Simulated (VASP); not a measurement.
# Si (Fd-3m) in VASP: notebook, part 2 of 2

VASP 6.6.1. The steps go on from the part before.

### Step 4. Elastic constants, PBEsol

This run uses another cell than the first one, of 18.70 Å³/atom, 0.948 times its volume.

The input, POSCAR:

```
Si
1.0
    0.0000000000      2.6541430541      2.6541430541
    2.6541430541      0.0000000000      2.6541430541
    2.6541430541      2.6541430541      0.0000000000
  Si
     2
Direct
     0.7500000000000000    0.7500000000000000    0.7500000000000000
     0.5000000000000000    0.5000000000000000    0.5000000000000000
```

The input, INCAR.step1:

```
SYSTEM = Si
ALGO = Fast
EDIFF = 1E-8
EDIFFG = -0.002
ENCUT = 600
GGA = PS
IBRION = 2
ISIF = 3
ISMEAR = 0
LASPH = .TRUE.
LCHARG = .FALSE.
LREAL = .FALSE.
LWAVE = .FALSE.
NELM = 80
NSW = 40
PREC = Accurate
PSTRESS = 77.5
SIGMA = 0.03
```

The input, INCAR.step2:

```
SYSTEM = Si
ALGO = Fast
EDIFF = 1E-8
ENCUT = 600
GGA = PS
IBRION = 6
ISIF = 3
ISMEAR = 0
LASPH = .TRUE.
LCHARG = .FALSE.
LREAL = .FALSE.
LWAVE = .FALSE.
NELM = 80
NFREE = 2
NSW = 1
POTIM = 0.015
PREC = Accurate
PSTRESS = 77.5
SIGMA = 0.03
```

The input, KPOINTS:

```
k-points
0
G
  10 10 10
  0 0 0
```

Potentials or basis: VASP PAW PBE potentials, release 64 (Si).

Command:

```bash
> cat potpaw_PBE.64/Si/POTCAR > POTCAR
> cp INCAR.step1 INCAR
> mpirun -np 1 vasp_std > vasp.out
> cp CONTCAR POSCAR
> cp INCAR.step2 INCAR
> mpirun -np 1 vasp_std > vasp.out
```

OUTCAR:

```text
SYSTEM = Si
   EDIFF = 1E-8
   ENCUT = 600
   GGA = PS
   IBRION = 6
   ISIF = 3
   ISMEAR = 0
   LASPH = .TRUE.
   LREAL = .FALSE.
   NELM = 80
   NFREE = 2
   NSW = 1
   POTIM = 0.015
   PREC = Accurate
   PSTRESS = 77.5

 ion  position               nearest neighbor table
   1  0.750  0.750  0.750-   2 2.30   2 2.30   2 2.30   2 2.30
   2  0.500  0.500  0.500-   1 2.30   1 2.30   1 2.30   1 2.30

  LATTYP: Found a face centered cubic cell.
 ALAT       =     5.3082861082

  Lattice vectors:

 A1 = (   0.0000000000,   2.6541430541,   2.6541430541)
 A2 = (   2.6541430541,   0.0000000000,   2.6541430541)
 A3 = (   2.6541430541,   2.6541430541,   0.0000000000)

Analysis of symmetry for initial positions (statically):
=====================================================================
 Subroutine PRICEL returns:
 Original cell was already a primitive cell.

 Routine SETGRP: Setting up the symmetry group for a
 face centered cubic supercell.

 Subroutine GETGRP returns: Found 48 space group operations
 (whereof 24 operations were pure point group operations)
 out of a pool of 48 trial point group operations.

The static configuration has the point symmetry T_d .
 The point group associated with its full space group is O_h .

[... 646 lines left out ...]
  -------------------------------------------------------------------------------------
  Total        1.8090837      1.8139052      1.8139052      0.0000000      0.1982301      0.0000000
  in kB       77.5115210     77.7181034     77.7181034      0.0000000      8.4933140      0.0000000
  external PRESSURE =       0.1492426 kB  Pullay stress =      77.5000000 kB
[... 21 lines left out ...]
  energy  without entropy=      -11.4280178165  energy(sigma->0) =      -11.42801782

  enthalpy is  TOTEN    =        -9.6192030424 eV   P V=        1.8088147741

 INTERNAL STRAIN TENSORS FROM STRAINED CELLS
 ============================================

 INTERNAL STRAIN TENSOR FOR ION    1 for displacements in x,y,z  (eV/Angst):
          X           Y           Z          XY          YZ          ZX
  --------------------------------------------------------------------------------
  x     0.00000     0.00000     0.00000    -0.00000   -13.22076    -0.00000
  y    -0.00000     0.00000     0.00000    -0.00000     0.00000   -13.22064
  z     0.00000     0.00000     0.00000   -13.22043     0.00000     0.00000

 INTERNAL STRAIN TENSORS FROM DISPLACED ATOMS
 ============================================

 INTERNAL STRAIN TENSOR FOR ION    1 for displacements in x,y,z  (eV/Angst):
          X           Y           Z          XY          YZ          ZX
  --------------------------------------------------------------------------------
  x    -0.00000    -0.00000    -0.00000     0.00000   -13.21467     0.00000
  y     0.00000    -0.00000     0.00000     0.00000     0.00000   -13.21467
  z    -0.00000    -0.00000    -0.00000   -13.21467     0.00000     0.00000

 INTERNAL STRAIN TENSOR FOR ION    2 for displacements in x,y,z  (eV/Angst):
          X           Y           Z          XY          YZ          ZX
  --------------------------------------------------------------------------------
  x     0.00000     0.00000     0.00000     0.00000    13.21467     0.00000
  y    -0.00000     0.00000    -0.00000     0.00000     0.00000    13.21467
  z     0.00000     0.00000     0.00000    13.21467     0.00000     0.00000

 Eigenvectors and eigenvalues of the dynamical matrix
 ----------------------------------------------------

   1 f  =   16.353309 THz   102.750872 2PiTHz  545.487679 cm-1    67.631822 meV
             X         Y         Z           dx          dy          dz
      3.981215  3.981215  3.981215     0.000000   -0.707107    0.000000
      2.654143  2.654143  2.654143     0.000000    0.707107    0.000000
[... 21 lines left out ...]
   6 f  =    0.000000 THz     0.000000 2PiTHz    0.000000 cm-1     0.000000 meV
             X         Y         Z           dx          dy          dz
      3.981215  3.981215  3.981215     0.000000    0.000000    0.707107
      2.654143  2.654143  2.654143     0.000000    0.000000    0.707107

--------------------------------------------------------------------------------------------------------

 ELASTIC MODULI CONTR FROM IONIC RELAXATION (kBar)
 Direction    XX          YY          ZZ          XY          YZ          ZX
 --------------------------------------------------------------------------------
 XX          -0.0000     -0.0000     -0.0000     -0.0000     -0.0000      0.0000
 YY          -0.0000     -0.0000     -0.0000     -0.0000     -0.0000     -0.0000
 ZZ          -0.0000     -0.0000     -0.0000     -0.0000     -0.0000      0.0000
 XY          -0.0000     -0.0000     -0.0000   -486.9292      0.0000      0.0000
 YZ          -0.0000     -0.0000     -0.0000      0.0000   -486.9292      0.0000
 ZX           0.0000     -0.0000      0.0000      0.0000      0.0000   -486.9292
 --------------------------------------------------------------------------------

 TOTAL ELASTIC MODULI (kBar)
 Direction    XX          YY          ZZ          XY          YZ          ZX
 --------------------------------------------------------------------------------
 XX        1790.5246    865.0383    865.0383     -0.0000     -0.0000      0.0000
 YY         865.0383   1790.5246    865.0383     -0.0000     -0.0000      0.0000
 ZZ         865.0383    865.0383   1790.5246     -0.0000     -0.0000      0.0000
 XY          -0.0000     -0.0000     -0.0000    766.2112      0.0000      0.0000
 YZ          -0.0000     -0.0000     -0.0000      0.0000    766.2112      0.0000
 ZX           0.0000      0.0000      0.0000      0.0000      0.0000    766.2112
 --------------------------------------------------------------------------------
```

OUTCAR.step1:

```text
SYSTEM = Si
   EDIFF = 1E-8
   EDIFFG = -0.002
   ENCUT = 600
   GGA = PS
   IBRION = 2
   ISIF = 3
   ISMEAR = 0
   LASPH = .TRUE.
[... 494 lines left out ...]
      2.65414      2.65414      2.65414        -0.000000     -0.000000     -0.000000
 -----------------------------------------------------------------------------------
    total drift:                                0.000000     -0.000000     -0.000000

  FREE ENERGIE OF THE ION-ELECTRON SYSTEM (eV)
  ---------------------------------------------------
  free  energy   TOTEN  =       -11.4297462786 eV

  energy  without entropy=      -11.4297462786  energy(sigma->0) =      -11.42974628

  enthalpy is  TOTEN    =        -9.6209315045 eV   P V=        1.8088147741

 reached required accuracy - stopping structural energy minimisation
```

Run time: 6.9 min. Hardware: 1 thread of Intel Xeon Platinum 8488C (Sapphire Rapids), shared host; peak memory 0.3 GiB.

Results:

```
Elastic constants C11, C12, C44 : 187, 94, 77 GPa
Voigt bulk modulus              : 125 GPa
Highest phonon frequency at Γ   : 545 cm⁻¹
```

Phonon frequencies in cm⁻¹ (negative: imaginary):
| q point | frequencies |
| --- | --- |
| (0.000, 0.000, 0.000) | 0 0 0 545 545 545 |

Elastic tensor in Voigt notation (GPa, in the Cartesian axes of the cell as first typed):
```
187  94  94   0   0   0
 94 187  94   0   0   0
 94  94 187   0   0   0
  0   0   0  77   0   0
  0   0   0   0  77   0
  0   0   0   0   0  77
```

Clamped-ion elastic tensor (GPa):
```
187  94  94   0   0   0
 94 187  94   0   0   0
 94  94 187   0   0   0
  0   0   0 125   0   0
  0   0   0   0 125   0
  0   0   0   0   0 125
```

Pressure term: the cell is under a pressure of 7.8 GPa, the mean of the first three numbers on the first "in kB" line of OUTCAR. That line isn't among those quoted here. With IBRION = 6, VASP's tables follow a convention in which the nine constants of the upper-left block (C11, C12, …, C33) lack the cell's pressure, while stability, moduli and sound speeds follow from the slopes of stress against strain, which include it. So 7.8 GPa was added to those nine, and the others, such as C44, are unchanged. That makes C11 187 GPa in place of 179, and the Voigt bulk modulus 125 GPa in place of 117. The table in the OUTCAR excerpt is as VASP printed it.

Caveat: the PAW data sets were made with another functional, which shifts forces and pressure a little.
